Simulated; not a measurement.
Structure: PdTe2 (1T monolayer), at its r2SCAN minimum. In-plane lattice: a = 3.988 Å, b = 3.988 Å, γ = 120.0°; thickness between the outer nuclei 2.78 Å. Around Pd lie 6 Te at 2.69 Å; around Te lie 3 Pd at 2.69 Å.

```
Pd Te
1.0
     3.98759    0.00000    0.00000
    -1.99380    3.45336    0.00000
     0.00000    0.00000   30.61846
Pd Te
1 2
Direct
  0.00000 0.00000 0.29394
  0.33333 0.66667 0.33937
  0.66667 0.33333 0.24852
```
Two periodic directions, a and b.

4 runs of the program on this cell differ in the functional (and in the settings that go with it). Levels are in eV from each run's valence top; v1 is the last filled band, c1 the first empty one.

Run A, mean stress -0.6 N/m (compression positive):

| point | v4 | v3 | v2 | v1 | c1 | c2 |
| --- | --- | --- | --- | --- | --- | --- |
| Γ | -2.46 | -0.80 | 0.00 | 0.00 | 2.16 | 2.16 |
| M | -3.79 | -3.17 | -2.26 | -1.89 | 1.53 | 1.96 |
| K | -4.00 | -2.75 | -2.43 | -2.43 | 1.00 | 1.00 |
| Γ–M (0.43) | -2.92 | -1.66 | -0.78 | -0.43 | 0.63 | 1.96 |

Run B, mean stress 0.0 N/m (compression positive):

| point | v4 | v3 | v2 | v1 | c1 | c2 |
| --- | --- | --- | --- | --- | --- | --- |
| Γ | -2.17 | -0.75 | 0.00 | 0.00 | 1.79 | 1.79 |
| M | -3.37 | -2.84 | -2.14 | -1.80 | 1.14 | 1.56 |
| K | -3.53 | -2.62 | -2.17 | -2.17 | 0.63 | 0.63 |
| Γ–M (0.43) | -2.65 | -1.48 | -0.71 | -0.43 | 0.34 | 1.57 |

Run C, mean stress -2.5 N/m (compression positive):

| point | v4 | v3 | v2 | v1 | c1 | c2 |
| --- | --- | --- | --- | --- | --- | --- |
| Γ | -2.06 | -0.81 | 0.00 | 0.00 | 1.69 | 1.69 |
| M | -3.19 | -2.72 | -2.05 | -1.75 | 1.01 | 1.46 |
| K | -3.31 | -2.56 | -2.05 | -2.05 | 0.51 | 0.51 |
| Γ–M (0.43) | -2.56 | -1.41 | -0.67 | -0.44 | 0.17 | 1.46 |

Run D, mean stress -1.0 N/m (compression positive):

| point | v4 | v3 | v2 | v1 | c1 | c2 |
| --- | --- | --- | --- | --- | --- | --- |
| Γ | -2.82 | -0.87 | 0.00 | 0.00 | 2.65 | 2.65 |
| M | -4.29 | -3.55 | -2.39 | -2.01 | 2.05 | 2.50 |
| K | -4.57 | -2.91 | -2.73 | -2.73 | 1.49 | 1.49 |
| Γ–M (0.43) | -3.25 | -1.87 | -0.87 | -0.45 | 1.02 | 2.48 |

Problem. Match the runs to LDA, r2SCAN, r2SCANh, PBE0.

Solution. A is r2SCANh, B is r2SCAN, C is LDA, D is PBE0. In order of the gap: LDA 0.17, r2SCAN 0.33, r2SCANh 0.63, PBE0 1.02 eV. The stress vanishes for r2SCAN, which relaxed the cell.

Simulation only: spin-unpolarised, and no claim that this is the phase found in nature.

Spin-orbit coupling is left out, which matters wherever the heavy atoms make up the band edges.

The program warns that its thresholds are loose for a hybrid's stress.

Where an edge lies off the special points, it is a point of the mesh or the k point where a search put PBE's edge or least direct gap, reused for the other functionals, whose own edges may lie a little apart.

The meshes of the hybrids are coarse, so their gaps aren't converged to the digits shown.

Wall-clock times with 3 atoms in the input: LDA single point, 7 s on 2 threads; PBE band structure, 9.5 s on 2 threads; r2SCAN single point, 19 s on 2 threads; r2SCAN relaxation, 49 s on one NVIDIA H100 GPU, with 2 threads; PBE relaxation, 51 s on one NVIDIA H100 GPU, with 2 threads; PBE0 single point, 77 s on one NVIDIA H100 GPU, with 2 threads; r2SCANh single point, 2 min on one NVIDIA H100 GPU, with 2 threads. They ran on 2 threads of AMD EPYC 7R13 (Zen 3), plus one NVIDIA H100 GPU for 4 of the runs. Each time covers all that its run computed. The hosts were shared, and the program was a development build.
